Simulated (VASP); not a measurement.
This VASP 6.6.1 run on Pd3Au needs a look.

File run.py:

```python
from ase.calculators.vasp import Vasp
from ase.dft.bandgap import bandgap
from ase.spacegroup import crystal

atoms = crystal(
    ['Pd', 'Au'],
    basis=[[0.5, 0.0, 0.0], [0.0, 0.0, 0.0]],
    spacegroup=229,
    setting=1,
    cellpar=[5.0182723, 5.0182723, 5.0182723, 90.0, 90.0, 90.0],
    primitive_cell=True,
)
calc = Vasp(
    directory='calc',
    xc='optpbe-vdw',
    pp='PBE',
    setups='recommended',
    prec='Accurate',
    encut=520,
    ediff=1e-07,
    ismear=0,
    sigma=0.1,
    lreal=False,
    lasph=True,
    nelm=69,
    algo='Fast',
    isif=2,
    lwave=False,
    lcharg=True,
    lmaxmix=4,
    kpts=[7, 7, 7],
    gamma=True,
    nbands=18,
)
atoms.calc = calc

print('energy (eV):', atoms.get_potential_energy())
print('free energy (eV):', atoms.get_potential_energy(force_consistent=True))
efermi = calc.get_fermi_level()
print('Fermi level (eV):', efermi)
path = atoms.cell.bandpath(npoints=40, eps=1e-4)
print('path:', path.path)
calc.set(kpts=path.kpts, reciprocal=True, icharg=11, isym=0, lcharg=False)
calc.calculate(atoms)
print('gap on the path (eV):', bandgap(calc, efermi=efermi)[0])
print('direct gap on the path (eV):', bandgap(calc, efermi=efermi, direct=True)[0])
```

Potentials or basis: VASP PAW PBE potentials, release 64 (Pd, Au).

Launch:

```console
$ python run.py
```

Output:

```text
<dir> UserWarning: vdW has been enabled, however no location for the vdw_kernel.bindat file has been specified. Set ASE_VASP_VDW environment variable to copy the vdW kernel.
  warnings.warn(
Traceback (most recent call last):
  ...
ase.calculators.calculator.CalculationFailed: vasp in <dir> returned an error: 1 stderr is in vasp.out
```

OUTCAR:

```text
ENCUT = 520.000000
   EDIFF = 1.00e-07
[... 115 lines left out ...]
  0.285714  0.142857  0.000000     48.000000
[... 12 lines left out ...]
 -0.428571 -0.428571  0.285714      8.000000
 -0.428571  0.428571  0.428571      6.000000
```

Among its messages:

```text
The number of bands is not sufficient to hold all electrons. I am sorry, but this calculation does not make sense. If you want to calculate only selected states, you need to set either EFERMI or EREF. EREF specifies around which energy states are supposed to be calculated. I found NBANDS = 18, NELECT = 41. ---->  I REFUSE TO CONTINUE WITH THIS SICK JOB ... BYE!!! <----
```

Diagnose the run.

The program refused the input. The input holds a flaw that was put in on purpose: too few bands (NBANDS = 18).

The optPBE-vdW band structure behind this (4 atoms in its input) lasted 2.9 s of wall time on one MPI rank of AMD EPYC 9R45 (Zen 5). The host was shared, so the time is rough.
